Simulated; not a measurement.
Input

```yaml
crystal:
  lattice:
    - [-1.6018877561, 1.6018877561, 1.6018877561]
    - [1.6018877561, -1.6018877561, 1.6018877561]
    - [1.6018877561, 1.6018877561, -1.6018877561]
  atoms:
    - { symbol: Si, position: [0.0, 0.0, 0.0] }
hamiltonian:
  xc: blyp
  pseudopotentials:
    kind: paw
    paw:
      Si: "pseudopotentials/Si.paw"
basis:
  ecutwfc: 420
  fft_grid_basis: typed
kpoints:
  mp_grid: { grid: [23, 23, 23], shift: [0, 0, 0] }
magnetization:
  spin_polarized: false
scf:
  occupations: { method: fermi_dirac, width: 0.1 }
output:
  write_density: true
  write_potential: true
  elf: true
  volumetric_format: npy
```

Terminal output

```
Engine: dft, x86_64-unknown-linux-gnu
Pseudopotentials: kind: paw
Pseudopotential: Si, paw, valence charge 4, recommended cutoff 420 eV (normal) 
Functional definition: BLYP
  parameter beta = 0.0042
  parameter a = 0.04918
  parameter b = 0.132
  parameter c = 0.2533
  parameter d = 0.349
  exchange = b88_x(beta = beta)
  correlation = lyp_c(a = a, b = b, c = c, d = d)
Crystal: 1 atoms, lattice volume = 16.442 Å³
Basis set: ecut = 420 eV, 321 PW (Γ), exchange–correlation on 40×40×40 points (8 copies of the dense FFT grid, shifted against one another)
Bands: 6, of which v1, the nominal top of the filled ones, is band 2 counted from 1 (1 counted from 0)
Symmetry: 48 space group operations
Space group: Im-3m (ITA 229), of the structure as read, at distance tolerance 2.5e-5 Å
k-points: 364 of 12167
Non-local potential: Si, projectors of the file, l = 0: 2, l = 1: 2, l = 2: 2
PAW form: soft (Blöchl's): semilocal exchange-correlation on the pseudo side does not see the compensation charge
PAW frozen core: Si, regenerated for the run's functional, and the local potential with it (the file was generated under x = pbe(κ = 0.804, μ = 0.2195149727645171), c = pbe(β = 0.06672455060314922))
PAW one-centre angular grid: Si, 110 points (default); XC on 64 Gauss nodes
Initial density: superposition of atomic densities (neutral atoms: chi_scale 0, normalization atom), corrected by the library's trained network
Initial wavefunctions: pseudopotential atomic-orbital guess
Functional: x = b88, c = lyp
SCF iter   1: F=—  HF=-638.543320 eV  |F-HF|=—  |Δ(HF+E_count)|=         —  Δρ=8.38e-3  dr2=1.28e-2  ethr=1.77e-3  ⟨swp⟩=5.2  Hψ=20847  notcnv=0
SCF iter   2: F=—  HF=-638.539667 eV  |F-HF|=—  |Δ(HF+E_count)|=   3.65e-3  Δρ=3.43e-3  dr2=2.09e-3  ethr=3.20e-4  ⟨swp⟩=1.0  Hψ=5112  notcnv=0
SCF iter   3: F=—  HF=-638.539086 eV  |F-HF|=—  |Δ(HF+E_count)|=   5.81e-4  Δρ=2.39e-4  dr2=6.13e-6  ethr=5.24e-5  ⟨swp⟩=2.0  Hψ=2919  notcnv=0
SCF iter   4: F=—  HF=-638.539092 eV  |F-HF|=—  |Δ(HF+E_count)|=   5.50e-6  Δρ=4.17e-5  dr2=3.00e-7  ethr=1.53e-7  ⟨swp⟩=2.1  Hψ=2880  notcnv=0
iter 5 did not close the SCF: its close was put off for the readings that it lacked (scf_convergence_deferred on its scf_iter line)
SCF iter   5: F=-638.539091 eV  HF=-638.539091 eV  |F-HF|=1.01e-9  |Δ(HF+E_count)|=   1.12e-7  Δρ=3.99e-6  dr2=2.59e-9  ethr=7.50e-9  ⟨swp⟩=2.0  Hψ=2862  notcnv=0
SCF iter   6: F=-638.539091 eV  HF=-638.539091 eV  |F-HF|=0.00e0  |Δ(HF+E_count)|=  8.62e-10  Δρ=1.01e-7  dr2=1.60e-12  ethr=6.47e-11  ⟨swp⟩=1.5  Hψ=6784  notcnv=0
SCF 1 converged in 6 iterations: F = -638.539091 eV  dr2 = 1.60e-12
SCF converged after 6 iterations
Free energy (F): -638.539091 eV
Harris-Foulkes:  -638.539091 eV  (|F-HF|=0.00e0)
Internal energy: -638.521971 eV  (E = F + TS)
E sigma→0 (E₀):  -638.530531 eV
Entropy (-TS):   -0.017121 eV (-17.121 meV/atom)
Fermi energy:    9.353623 eV
--- Per-component energies (eV) ---
  E_band       = 16.905271
  E_kinetic    = 39.182438
  E_local      = -3.779359  (includes V_loc(G=0)·N_el)
  E_nonlocal   = 26.831428
  E_hartree    = 0.810330
  E_xc         = -53.862467
  E_vxc        = -44.853408  (∫ρ·V_xc dr)
  E_paw        = -516.864005  (= ΣΔE_a)
  E_vpaw       = -2.096496  (= ΣTr[D̂ρ^β])
  E_aug_tail   = 0.000007  (compensation charges beyond the density's cutoff)
  E_ewald      = -130.854790
  E_core_change = 0.014448  (= ΣΔE_core)
  E_smearing   = -0.017121  (= −TS)
  E_closure    = 0.000000  (closes the sum)
  Σ components = -638.539091   (vs F -638.539091, Δ=0.00e0)
--- Band table (eV; the first three rows and the last of 364) ---
  k-point 0: bands = ["-3.7524", "19.0554", "19.0554", "19.0554", "21.3027", "21.3027"]
  k-point 1: bands = ["-3.6993", "18.5183", "18.6842", "19.0040", "21.1384", "21.5409"]
  k-point 2: bands = ["-3.5401", "17.3174", "17.9722", "18.8537", "20.7104", "21.8000"]
  k-point 363: bands = ["8.2185", "8.9188", "8.9188", "9.5513", "12.4613", "12.7089"]
```

Timing: the run behind this needed 2 s of wall time on 2 threads of AMD EPYC 7R43 (Zen 3). The host was shared, and the program was a development build.
